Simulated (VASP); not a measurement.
# NiO: core levels, initial state

NiO, Fm-3m (no. 225), 2 atoms in the cell. PBEsol, core levels, initial state; PAW potentials Ni, O (PBE set).

## Input

INCAR:
```
  ALGO = Normal
  EDIFF = 1E-8
  ENCUT = 1000
  GGA = PS
  ICORELEVEL = 1
  ISMEAR = 0
  ISPIN = 2
  KPAR = 2
  LASPH = True
  LCHARG = False
  LMAXMIX = 4
  LORBIT = 11
  LREAL = False
  LWAVE = False
  MAGMOM = 1 0
  NELM = 120
  PREC = Accurate
  SIGMA = 0.02
```

KPOINTS:
```
Automatic mesh
0
Gamma
  16 16 16
  0 0 0
```

POSCAR:
```
NiO
1.0
    0.0000000000      2.0859016414      2.0859016414
    2.0859016414      0.0000000000      2.0859016414
    2.0859016414      2.0859016414      0.0000000000
Ni O
1 1
Direct
    0.0000000000      0.0000000000      0.0000000000
    0.5000000000      0.5000000000      0.5000000000
```

Commands:
```
cat potpaw_PBE.64/Ni/POTCAR potpaw_PBE.64/O/POTCAR > POTCAR
mpirun -np 2 vasp_std > vasp.out
```

## Result

Core levels:

| Atoms | Below the reference (eV) | Shift (eV) |
|---|---|---|
| Ni1 | 837.06 | 0.00 |
| O1 | 507.33 | 0.00 |

Levels are counted from the Fermi level; shells: Ni 2p, O 1s.

Limits: Levels are depths of Ni 2p, O 1s below the Fermi level; the run is of a ferromagnetic state, which has no gap here; the crystal's own order may differ.

VASP 6.6.1 took 60 s on 2 cores (Intel Xeon 6975P-C (Granite Rapids)), a shared host.
